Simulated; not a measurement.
Input

```yaml
crystal:
  lattice:
    - [3.745278614, 0.0, 0.0]
    - [-1.872639307, 3.2435064239, 0.0]
    - [0.0, 0.0, 12.8102887489]
  atoms:
    - { symbol: Nd, position: [1.0, 0.0, 1.0], spin: 3.683 }
    - { symbol: Nd, position: [1.0, 0.0, 0.5], spin: 3.683 }
    - { symbol: Nd, position: [0.3333333333, 0.6666666667, 0.75], spin: -3.688 }
    - { symbol: Nd, position: [0.6666666667, 0.3333333333, 0.25], spin: -3.688 }
hamiltonian:
  xc: revpbe
  pseudopotentials:
    kind: paw
    paw:
      Nd: "pseudopotentials/Nd.paw"
basis:
  ecutwfc: 420
  fft_grid_basis: typed
kpoints:
  mp_grid: { grid: [13, 13, 4], shift: [0, 0, 0] }
magnetization:
  spin_polarized: true
scf:
  occupations: { method: fermi_dirac, width: 0.05 }
output:
  stress: true
```

Terminal output

```
band count auto-derived: 59 (N_el = 56.0; filled up to band 28; 43 by the electrons, moments and atoms)
Engine: dft, x86_64-unknown-linux-gnu
Pseudopotentials: kind: paw
Pseudopotential: Nd, paw, valence charge 14, recommended cutoff 420 eV (normal) 
Functional definition: revPBE
  parameter kappa = 1.245
  parameter beta = 0.06672455060314922
  exchange = pbe_x(kappa = kappa, mu = beta*pi^2/3)
  correlation = pbe_c(beta = beta)
Crystal: 4 atoms, lattice volume = 155.617 Å³
Basis set: ecut = 420 eV, 3043 PW (Γ)
Bands: 59, of which v1, the nominal top of the filled ones, is band 28 counted from 1 (27 counted from 0)
Symmetry: 24 space group operations
Space group: P63/mmc (ITA 194), of the structure as read, at distance tolerance 5.4e-5 Å
Magnetic group: BNS 194.263 (UNI 1493), of the structure as read, at distance tolerance 5.4e-5 Å
k-points: 63 of 676
Non-local potential: Nd, projectors of the file, l = 0: 3, l = 1: 2, l = 2: 2, l = 3: 3
PAW form: soft (Blöchl's): semilocal exchange-correlation on the pseudo side does not see the compensation charge
PAW frozen core: Nd, regenerated for the run's functional, and the local potential with it (the file was generated under x = pbe(κ = 0.804, μ = 0.2195149727645171), c = pbe(β = 0.06672455060314922))
PAW one-centre angular grid: Nd, 590 points (default); XC on 64 Gauss nodes
Initial density: superposition of atomic densities (chi_scale 0.1, normalization cell)
Starting moments: Σ|m| = 14.742 μB on 4 of 4 sites
Initial wavefunctions: pseudopotential atomic-orbital guess
Functional: x = revpbe(κ = 1.245, μ = 0.2195149727645171), c = pbe(β = 0.06672455060314922)
iter 1 solved again at ethr=7.45e-5 eV; its pass at ethr=3.10e-3 eV (dr2=4.17e-2 eV) is discarded
SCF iter   1: F=—  HF=-29347.130088 eV  |F-HF|=—  |Δ(HF+E_count)|=         —  Δρ=5.06e-2 (↑5.05e-2 ↓5.06e-2)  dr2=4.24e-2  dr2_m=3.62e0  M=-0.044 μB ∫|m|=14.544 μB  β_m=0.30  ethr=7.45e-5  ⟨swp⟩=3.3  Hψ=36114  notcnv=0
Mixer restart at iter 1: flushing history
spin=Collinear: Kerker preconditioning applied to the charge; magnetization (m = ρ↑ − ρ↓) channel mixes plain (no charge-response kernel on spin).
SCF iter   2: F=—  HF=-29348.823946 eV  |F-HF|=—  |Δ(HF+E_count)|=         —  Δρ=3.73e-2 (↑3.72e-2 ↓3.73e-2)  dr2=4.84e-2  dr2_m=1.94e0  M=-0.045 μB ∫|m|=14.714 μB  β_m=0.30  ethr=7.45e-5  ⟨swp⟩=2.0  Hψ=14844  notcnv=0
...
Free energy (F): -29352.354497 eV
Harris-Foulkes:  -29352.354497 eV  (|F-HF|=4.23e-9)
Internal energy: -29352.208205 eV  (E = F + TS)
E sigma→0 (E₀):  -29352.281351 eV
Entropy (-TS):   -0.146292 eV (-36.573 meV/atom)
Fermi energy:    10.423727 eV
--- Per-component energies (eV) ---
  E_band       = -158.146376
  E_kinetic    = 1418.191030
  E_local      = -3352.294817  (includes V_loc(G=0)·N_el)
  E_nonlocal   = 218.937056
  E_hartree    = 1315.141464
  E_xc         = -887.008616
  E_vxc        = -953.765295  (∫ρ·V_xc dr)
  E_paw        = -23254.966581  (= ΣΔE_a)
  E_vpaw       = -119.499799  (= ΣTr[D̂ρ^β])
  E_aug_tail   = 0.000000  (compensation charges beyond the density's cutoff)
  E_ewald      = -4809.920568
  E_core_change = -0.287172  (= ΣΔE_core)
  E_smearing   = -0.146292  (= −TS)
  E_closure    = -0.000000  (closes the sum)
  Σ components = -29352.354497   (vs F -29352.354497, Δ=0.00e0)
--- Stress (GPa, compression-positive) ---
       -0.613345       0.000000       0.000000
        0.000000      -0.613345      -0.000000
       -0.000000      -0.000000      -0.586058
  P = ⅓ Tr σ = -0.6042 GPa (-6.042 kbar)
--- Band table (eV; the first three rows and the last of 126) ---
  k-point 0 ↑: bands = ["-27.0467", "-27.0461", "-25.3809", "-25.3799", "-8.4020", "-8.3155", "-7.9394", "-7.9394", "-7.9382", "-7.9382", "-7.0244", "-6.9066", "-6.5988", "-6.5988", "-6.5971", "-6.5971", "6.7760", "7.6581", "8.5351", "9.0510", "9.8840", "9.8840", "9.8895", "9.8895", "10.1153", "10.1154", "10.4734", "10.4811", "10.6361", "10.6361", "10.6361", "10.6361", "10.6456", "10.8088", "11.1487", "11.8765", "11.8838", "11.9702", "11.9953", "11.9953", "12.0765", "12.0765", "12.1409", "12.2913", "12.3056", "12.3056", "12.3553", "12.3553", "12.4551", "12.4575", "12.8240", "12.8240", "13.1775", "13.1775", "13.2313", "13.2313", "13.2851", "13.2851", "13.3043"]
  k-point 1 ↑: bands = ["-27.0466", "-27.0462", "-25.3807", "-25.3800", "-8.3902", "-8.3290", "-7.9392", "-7.9392", "-7.9384", "-7.9384", "-7.0062", "-6.9230", "-6.5986", "-6.5986", "-6.5974", "-6.5974", "6.8646", "7.4501", "8.7003", "9.0232", "9.8848", "9.8848", "9.8886", "9.8886", "10.1153", "10.1154", "10.4739", "10.4798", "10.6360", "10.6360", "10.6360", "10.6360", "10.6676", "10.7874", "11.2336", "11.7289", "11.9122", "12.0077", "12.0077", "12.0118", "12.0650", "12.0650", "12.1436", "12.2409", "12.3127", "12.3127", "12.3485", "12.3485", "12.4532", "12.4543", "12.8657", "12.8657", "13.1353", "13.1353", "13.1998", "13.1998", "13.2817", "13.2817", "13.2851"]
  k-point 2 ↑: bands = ["-27.0464", "-27.0464", "-25.3804", "-25.3804", "-8.3605", "-8.3605", "-7.9388", "-7.9388", "-7.9388", "-7.9388", "-6.9638", "-6.9638", "-6.5980", "-6.5980", "-6.5980", "-6.5980", "7.1124", "7.1124", "8.9156", "8.9156", "9.8867", "9.8867", "9.8867", "9.8867", "10.1153", "10.1153", "10.4762", "10.4762", "10.6359", "10.6359", "10.6359", "10.6359", "10.7293", "10.7293", "11.4593", "11.4593", "11.9888", "11.9888", "12.0368", "12.0368", "12.0368", "12.0368", "12.1653", "12.1653", "12.3307", "12.3307", "12.3307", "12.3307", "12.4525", "12.4525", "12.9825", "12.9825", "12.9825", "12.9825", "13.2352", "13.2352", "13.2352", "13.2352", "13.2851"]
  k-point 62 ↓: bands = ["-26.9485", "-26.9485", "-25.3338", "-25.3338", "-8.4923", "-8.4923", "-8.3837", "-8.3837", "-8.1599", "-8.1599", "-7.1473", "-7.1473", "-7.0400", "-7.0400", "-6.9681", "-6.9681", "9.7578", "9.7578", "9.8422", "9.8422", "9.8589", "9.8589", "9.8736", "9.8736", "10.0382", "10.0382", "10.4723", "10.4723", "10.5960", "10.5960", "10.7405", "10.7405", "10.8892", "10.8892", "10.9985", "10.9985", "11.1113", "11.1113", "11.3464", "11.3464", "11.9902", "11.9902", "12.4529", "12.4529", "12.4605", "12.4605", "12.5852", "12.5852", "12.6294", "12.6294", "12.7499", "12.7499", "12.7678", "12.7678", "12.8993", "12.8993", "13.3252", "13.3252", "14.3156"]
Error: SIGTERM received: cancelled ahead of the end of the searches for a lower state and the checks behind the self-consistent cycle: the result that stood is reported, with what was made of it, and may lie above the state on which the run would have ended. A resume of goes on from the state saved last, or from a result that was left at `state.next`, and makes the searches and checks that nothing else bars: give the resume the same folder of runs
Name the folder of runs with --runs-dir
```

The run was cut off at its time limit.

Open f shells have many self-consistent states, so the state found may not be the lowest.

Time and hardware: the revPBE equation of state behind this (4 atoms in its input) was stopped at its time limit after 10 min of wall time on 4 threads (processor not recorded). The program was a development build.
